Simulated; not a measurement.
## AsI3: from a trial structure to a relaxed crystal

Level of theory: DFT PBE, scalar-relativistic, plane waves, PAW. Cutoff 420 eV, Γ-centred k mesh, Gaussian smearing, no spin polarisation in the final step.

AsI3 was placed on the TiAl3 (D0_22) structure type (I4/mmm, No. 139), with As in place of Ti, I in place of Al, at a guessed volume.

```
As I
1.0
    -2.62303    2.62303    5.85925
     2.62303   -2.62303    5.85925
     2.62303    2.62303   -5.85925
As I
1 3
Direct
  0.00000 0.00000 0.00000
  0.50000 0.50000 0.00000
  0.25000 0.75000 0.50000
  0.75000 0.25000 0.50000
```

Cell and atoms relax at zero pressure; the relaxation can't lower the symmetry of the start. After a coarse first stage the cell is made exact in the group found at 0.06 Å.

Formation energies are uncorrected and refer to the elements' standard structures at the same level.

Q: Describe the relaxed structure.

A: It keeps I4/mmm (No. 139), but not the shape of the type it started on. Conventional cell: a = 4.377 Å, c = 17.669 Å. As is coordinated by 4 I at 3.10 Å; I on Wyckoff site b (1 atom of the primitive cell) is coordinated by 4 As at 3.10 Å; around I on Wyckoff site d (2 atoms of the primitive cell) lie 4 I at 3.10 Å.

Space group I4/mmm (No. 139). a = 4.377 Å, b = 4.377 Å, c = 17.669 Å, α = 90.00°, β = 90.00°, γ = 90.00°
```json
{"atom": "As", "site": "2a", "symmetry": "4/mmm", "x": "0.0000", "y": "0.0000", "z": "0.0000"}
{"atom": "I", "site": "2b", "symmetry": "4/mmm", "x": "0.5000", "y": "0.5000", "z": "0.0000"}
{"atom": "I", "site": "4d", "symmetry": "-4m2", "x": "0.5000", "y": "0.0000", "z": "0.2500"}
```

Q: What are its volume, energy, density and gap?

A: The volume per atom is 42.3 Å³ and the density is 4.5 g/cm³. The energy over the elements is 0.45 eV/atom and the gap on the 14×14×14 mesh is 0 eV (a metal).

The final run used a 14×14×14 mesh on its 4-atom cell and 0.10 eV smearing. The k mesh leaves about 4 meV/atom of noise in metals. Weakly bound directions are ill-defined at this level, which has no dispersion term. Spin–orbit coupling is left out. Symmetry constrained the relaxation, so the result can be a saddle point.

Cost: 4 runs of about 24 core-minutes in all, on Intel Xeon Platinum 8259CL (Skylake/Cascade Lake) (shared hosts).